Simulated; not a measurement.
**LaBi (zincblende): a single-point run**

Wanted: a converged single-point run for LaBi (zincblende), and a check of what comes out. The structure is shown as the input types it.

Method: DFT r2SCAN, scalar-relativistic, plane waves, PAW.

2 further runs of the same task are left out: 1 that didn't finish, 1 set aside as unsound or not needed. Runs told in other sessions of the task aren't counted.

### Step 1. Starting point

It takes space group F-43m (No. 216, cubic). Conventional cell: a = 7.388 Å, b = 7.388 Å, c = 7.388 Å, α = 90.00°, β = 90.00°, γ = 90.00°. La (site symmetry -43m) is surrounded by 4 Bi at 3.20 Å. Bi (site symmetry -43m) is surrounded by 4 La at 3.20 Å.

As a file:

```cif
data_structure
_symmetry_space_group_name_H-M 'P 1'
_symmetry_Int_Tables_number 1
_cell_length_a 5.2241
_cell_length_b 5.2241
_cell_length_c 5.2241
_cell_angle_alpha 60.000
_cell_angle_beta 60.000
_cell_angle_gamma 60.000
_cell_volume 100.81
loop_
_atom_site_label
_atom_site_type_symbol
_atom_site_fract_x
_atom_site_fract_y
_atom_site_fract_z
_atom_site_occupancy
La1 La 0.00000 0.00000 0.00000 1
Bi1 Bi 0.25000 0.25000 0.25000 1
```

### Step 2. The run

File input.yaml:

```yaml
crystal:
  lattice:
    - [0.0, 3.6939951859, 3.6939951859]
    - [3.6939951859, 0.0, 3.6939951859]
    - [3.6939951859, 3.6939951859, 0.0]
  atoms:
    - { symbol: La, position: [0.0, 0.0, 0.0] }
    - { symbol: Bi, position: [0.25, 0.25, 0.25] }
basis:
  ecutwfc: "80 eV"
  ecutrho_ratio: 4
kpoints:
  mp_grid: { grid: [6, 6, 6] }
hamiltonian:
  xc: r2scan
scf:
  occupations: { method: gaussian, width: 0.05 }
  max_iter: 50
output:
  forces: true
  stress: true
```

On the command line:

```bash
dft run input.yaml --threads 2 --pin off --max-ram 2662MiB --backend cpu --events-out ev --progress --plain --runs-dir out
```

What happens when this is run?

This run ends as converged, with warnings (cutoff below recommended). Its log warns: «basis.ecutwfc = 80 eV is below the records' recommended 500 eV ...»

The suspect setting: basis.ecutwfc is 80 eV. The cutoff lies far under what these potentials need. The potentials' recommended cutoff is 500 eV.

The test: set basis.ecutwfc to 500.

Time and hardware: of two timed runs behind this (inputs of 2 atoms), the shorter needed 1 s of wall time and the longer 3.8 s, on 2 threads of Arm Neoverse V1. Among them: r2SCAN single point, 3.8 s. The hosts were shared, and the program was a development build.
